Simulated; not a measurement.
input.yaml

```yaml
crystal:
  lattice:
    - [2.4360082455, 0.0, 0.0]
    - [-1.2180041228, 2.1096450244, 0.0]
    - [0.0, 0.0, 4.3453964652]
  atoms:
    - { symbol: Cr, position: [0.3333333333, 0.6666666667, 0.25] }
    - { symbol: Cr, position: [0.6666666667, 0.3333333333, 0.75] }
hamiltonian:
  xc: lda
  pseudopotentials:
    kind: paw_fr
    paw:
      Cr: "pseudopotentials/Cr.paw"
basis:
  ecutwfc: 420
  fft_grid_basis: typed
kpoints:
  mp_grid: { grid: [15, 15, 7], shift: [0, 0, 0] }
magnetization:
  noncollinear: true
  spin_orbit: true
scf:
  occupations: { method: fermi_dirac, width: 0.1 }
```

Output

```
Warning: the record states the generating functional pbe (its physics header spells it `PBE`), which answers neither for hamiltonian.xc's functional nor for the lda family's — results may be inconsistent (PPs are generated against a specific XC)
Engine: dft, x86_64-unknown-linux-gnu
Pseudopotentials: kind: paw_fr
Pseudopotential: Cr, paw_fr, valence charge 14, recommended cutoff 420 eV (normal) 
Functional definition: SPW92
  exchange = slater_x
  correlation = pw_c
non-collinear run that drives no moment, with spin-orbit: no starting moment large enough to seed its density (crystal.atoms[].spin), no starting occupations that ask for one, no magnetisation constraint and no magnetic field, so the semilocal B_xc is pinned to zero
Crystal: 2 atoms, lattice volume = 22.331 Å³
Basis set: ecut = 420 eV, 405 PW (Γ)
Bands: 36, of which v1, the nominal top of the filled ones, is band 28 counted from 1 (27 counted from 0)
Symmetry: 24 space group operations + 24 with time reversal
Magnetic group: BNS 194.264 (UNI 1494), of the structure as read, at distance tolerance 2.8e-5 Å
k-points: 108 of 1575
Projection manifold: j_resolved (fully-relativistic pseudo-atomic orbitals)
Non-local potential: Cr, projectors of the file, l = 0: 3, l = 1: 4, l = 2: 6, l = 3: 2
PAW form: soft (Blöchl's): semilocal exchange-correlation on the pseudo side does not see the compensation charge
PAW frozen core: Cr, regenerated for the run's functional, and the local potential with it (the file was generated under x = pbe(κ = 0.804, μ = 0.2195149727645171), c = pbe(β = 0.06672455060314922))
PAW one-centre angular grid: Cr, 590 points (default); XC on 64 Gauss nodes
Initial density: superposition of atomic densities (chi_scale 0.1, normalization cell)
Initial wavefunctions: pseudopotential atomic-orbital guess
Functional: x = slater, c = lda
SCF iter   1: F=—  HF=-6648.840586 eV  |F-HF|=—  |Δ(HF+E_count)|=         —  Δρ=2.49e-1  dr2=1.11e1  dr2_m=0.00e0 (ungated)  ethr=3.10e-3  |M|=0.00e0 ∫|m|=0.00e0 μB  |m|>n=0.0e0 m-floor=0.0e0 τ_xc=0.0e0  β_m=0.30  ⟨swp⟩=5.9  Hψ=8660  notcnv=0
SCF iter   2: F=—  HF=-6646.454732 eV  |F-HF|=—  |Δ(HF+E_count)|=    2.39e0  Δρ=1.27e-1  dr2=3.04e0  dr2_m=0.00e0 (ungated)  ethr=3.10e-3  |M|=0.00e0 ∫|m|=0.00e0 μB  |m|>n=0.0e0 m-floor=0.0e0 τ_xc=0.0e0  β_m=0.43  ⟨swp⟩=2.1  Hψ=4118  notcnv=0  defer=16
SCF iter   3: F=—  HF=-6645.581017 eV  |F-HF|=—  |Δ(HF+E_count)|=   8.74e-1  Δρ=2.50e-2  dr2=4.24e-2  dr2_m=0.00e0 (ungated)  ethr=3.10e-3  |M|=0.00e0 ∫|m|=0.00e0 μB  |m|>n=0.0e0 m-floor=0.0e0 τ_xc=0.0e0  β_m=0.63  ⟨swp⟩=2.6  Hψ=4055  notcnv=0  defer=16
SCF iter   4: F=—  HF=-6645.555570 eV  |F-HF|=—  |Δ(HF+E_count)|=   2.54e-2  Δρ=2.84e-3  dr2=8.49e-4  dr2_m=0.00e0 (ungated)  ethr=1.52e-4  |M|=0.00e0 ∫|m|=0.00e0 μB  |m|>n=0.0e0 m-floor=0.0e0 τ_xc=0.0e0  β_m=0.81  ⟨swp⟩=2.1  Hψ=4097  notcnv=0
SCF iter   5: F=—  HF=-6645.558236 eV  |F-HF|=—  |Δ(HF+E_count)|=   2.67e-3  Δρ=4.11e-3  dr2=2.49e-3  dr2_m=0.00e0 (ungated)  ethr=3.03e-6  |M|=0.00e0 ∫|m|=0.00e0 μB  |m|>n=0.0e0 m-floor=0.0e0 τ_xc=0.0e0  β_m=0.81  ⟨swp⟩=2.0  Hψ=3620  notcnv=0
SCF iter   6: F=—  HF=-6645.557616 eV  |F-HF|=—  |Δ(HF+E_count)|=   6.19e-4  Δρ=6.51e-4  dr2=6.08e-5  dr2_m=0.00e0 (ungated)  ethr=3.03e-6  |M|=0.00e0 ∫|m|=0.00e0 μB  |m|>n=0.0e0 m-floor=0.0e0 τ_xc=0.0e0  β_m=0.71  ⟨swp⟩=2.0  Hψ=3303  notcnv=0
SCF iter   7: F=—  HF=-6645.557591 eV  |F-HF|=—  |Δ(HF+E_count)|=   2.57e-5  Δρ=6.78e-5  dr2=7.95e-7  dr2_m=0.00e0 (ungated)  ethr=2.17e-7  |M|=0.00e0 ∫|m|=0.00e0 μB  |m|>n=0.0e0 m-floor=0.0e0 τ_xc=0.0e0  β_m=0.78  ⟨swp⟩=3.0  Hψ=3819  notcnv=0
SCF iter   8: F=-6645.557591 eV  HF=-6645.557591 eV  |F-HF|=2.68e-10  |Δ(HF+E_count)|=   1.47e-7  Δρ=3.70e-6  dr2=8.23e-10  dr2_m=0.00e0 (ungated)  ethr=3.57e-10  |M|=0.00e0 ∫|m|=0.00e0 μB  |m|>n=0.0e0 m-floor=0.0e0 τ_xc=0.0e0  ⟨swp⟩=3.0  Hψ=4546  notcnv=0
SCF 1 converged in 8 iterations: F = -6645.557591 eV  dr2 = 8.23e-10
SCF converged after 8 iterations
Magnetization: |M| = 0.0000 μB,  M = (+0.0000, +0.0000, +0.0000) μB
Absolute magnetization: 0.0000 μB (∫|m|)
  site 0: m = (+0.0000, +0.0000, +0.0000) μB, |m| = 0.0000 μB  (R = 1.00 Å)
  site 1: m = (+0.0000, +0.0000, +0.0000) μB, |m| = 0.0000 μB  (R = 1.00 Å)
Free energy (F): -6645.557591 eV
Harris-Foulkes:  -6645.557591 eV  (|F-HF|=2.68e-10)
Internal energy: -6645.457616 eV  (E = F + TS)
E sigma→0 (E₀):  -6645.507604 eV
Entropy (-TS):   -0.099974 eV (-49.987 meV/atom)
Fermi energy:    19.679514 eV
--- Per-component energies (eV) ---
  E_band       = -267.433795
  E_kinetic    = 691.201216
  E_local      = -2315.226814  (includes V_loc(G=0)·N_el)
  E_nonlocal   = 168.728057
  E_hartree    = 1014.516494
  E_xc         = -279.137911
  E_vxc        = -358.097798  (∫ρ·V_xc dr)
  E_paw        = -2283.558143  (= ΣΔE_a)
  E_vpaw       = -483.071706  (= ΣTr[D̂ρ^β])
  E_aug_tail   = 0.000665  (compensation charges beyond the density's cutoff)
  E_ewald      = -3642.714150
  E_core_change = 0.732970  (= ΣΔE_core)
  E_smearing   = -0.099974  (= −TS)
  E_closure    = -0.000000  (closes the sum)
  Σ components = -6645.557591   (vs F -6645.557591, Δ=0.00e0)
```

The run behind this (2 atoms in its input) needed 6.8 s of wall time on 2 threads (processor not recorded). The program was a development build.
